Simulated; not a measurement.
# NbN under strain — quadrupolar parameters

The cell is an entry of the Crystallography Open Database (COD), relaxed with PBE at fixed cell and then changed (z stretched by 2 %, ions relaxed).

```
Nb N
1.0
     0.00000    2.19450    2.23839
     2.19450    0.00000    2.23839
     2.19450    2.19450    0.00000
Nb N
1 1
Cartesian
  2.1945 2.1945 2.2384
  0.0000 0.0000 0.0000
```

Atom numbers follow the list; atoms alike are taken as one site, whose name carries the number of the first.

Computed with an electronic-structure code: DFT, PBE, plane waves and PAW, scalar-relativistic, collinear spin, 420 eV cutoff, Γ-centred 18×18×18 k-points, Fermi–Dirac smearing 0.05 eV. Start moments as typed (μB): 2 on each Nb, none on the rest.

C_Q = eQV_zz/h, which is 24.18 MHz for Q = 1 b and V_zz = 10²¹ V/m²; η = (V_xx − V_yy)/V_zz.

93Nb: I = 9/2, Q = -320.0 mb; 14N: I = 1, Q = 20.44 mb. Quadrupole moments are those of Pyykkö's year-2017 table.

```json
{"site": "Nb", "atoms (order as listed)": "1", "first shell": "6 N at 2.19–2.24 Å", "V_xx, V_yy, V_zz (10²¹ V/m²)": "-1.69, -1.69, 3.38", "η": "0.00", "C_Q (MHz)": "-26.1"}
{"site": "N", "atoms (order as listed)": "2", "first shell": "6 Nb at 2.19–2.24 Å", "V_xx, V_yy, V_zz (10²¹ V/m²)": "-0.36, -0.36, 0.73", "η": "0.00", "C_Q (MHz)": "0.359"}
```

An axis of threefold or higher order runs through Nb and N, so V_zz lies along it and η is zero.

The run finds no gap above 0.1 eV (a metal, or nearly one), so the gradients can move by 10 % or more with the k-mesh. Without spin–orbit coupling (the program notes it for Nb) the gradients can shift by some per cent, and by up to a factor of two, as the program warns. The start moments die out, and the run ends without spin.

Cost: the run behind this (2 atoms in its input) took 26 s of wall time on one thread of Intel Xeon Platinum 8488C (Sapphire Rapids), with a peak memory of 0.62 GiB. Launch command: `dft run input.yaml --threads 1 --pin off --max-ram 3072MiB --backend cpu --events-out ev --progress --plain --runs-dir out`. The host was shared, so the time is rough. The program was a development build.
